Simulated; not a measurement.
All numbers below come from an electronic-structure code, DFT PBE, scalar-relativistic, plane waves, PAW, and for the lanthanide a 4f-in-core norm-conserving potential. All cells share a 660 eV cutoff and Γ-centred k meshes spaced at most about 0.3 Å⁻¹ (about 0.25 or finer for metals, 2π included). No spin polarisation.

Temperature and zero-point effects are left out.

Two relaxed structures of Pr₃BeSb:

A.

```
Pr Be Sb
1.0
     5.33425    0.00000    0.00000
     0.00000    5.33425    0.00000
     0.00000    0.00000    5.33425
Pr Be Sb
3 1 1
Direct
  0.50000 0.00000 0.00000
  0.00000 0.50000 0.00000
  0.00000 0.00000 0.50000
  0.00000 0.00000 0.00000
  0.50000 0.50000 0.50000
```

B.

```
Pr Be Sb
1.0
     5.89341    0.00000    0.00000
     0.00000    5.89341    0.00000
     0.00000    0.00000    5.89341
Pr Be Sb
3 1 1
Cartesian
  0.0000 2.9467 2.9467
  2.9467 0.0000 2.9467
  2.9467 2.9467 0.0000
  0.0000 0.0000 0.0000
  2.9467 2.9467 2.9467
```

Question: Which arrangement of the elements on these sites is preferred, and by what margin?

Answer: A is lower, by 0.66 eV/atom. The two share one framework of sites and differ in which element sits where. A has the antiperovskite type, space group Pm-3m (No. 221), 30.4 Å³/atom and no gap on its mesh; B has the antiperovskite type, space group Pm-3m (No. 221), 40.9 Å³/atom and no gap. Counting Be or Pr atoms around Sb (for each partner element, those within 1.25 times its shortest distance or 1.15 times the sum of covalent radii, where it is the nearest in units of that sum or under 1.3), A has Sb 12 and B has Sb 6. The denser one is the lower, and pressure would at first widen the difference. In A, Pr is surrounded by 2 Be at 2.67 Å, 4 Sb at 3.77 Å and 8 Pr at 3.77 Å; around Be lie 6 Pr at 2.67 Å; around Sb lie 12 Pr at 3.77 Å. In B, Pr has 2 Sb at 2.95 Å, 4 Be at 4.17 Å and 8 Pr at 4.17 Å; Be is surrounded by 12 Pr at 4.17 Å; Sb is surrounded by 6 Pr at 2.95 Å. Both come from invented guesses.

These runs have no spin–orbit coupling, which can matter for Sb.

The lanthanide is trivalent by construction, without f bands, f moments or other valences.
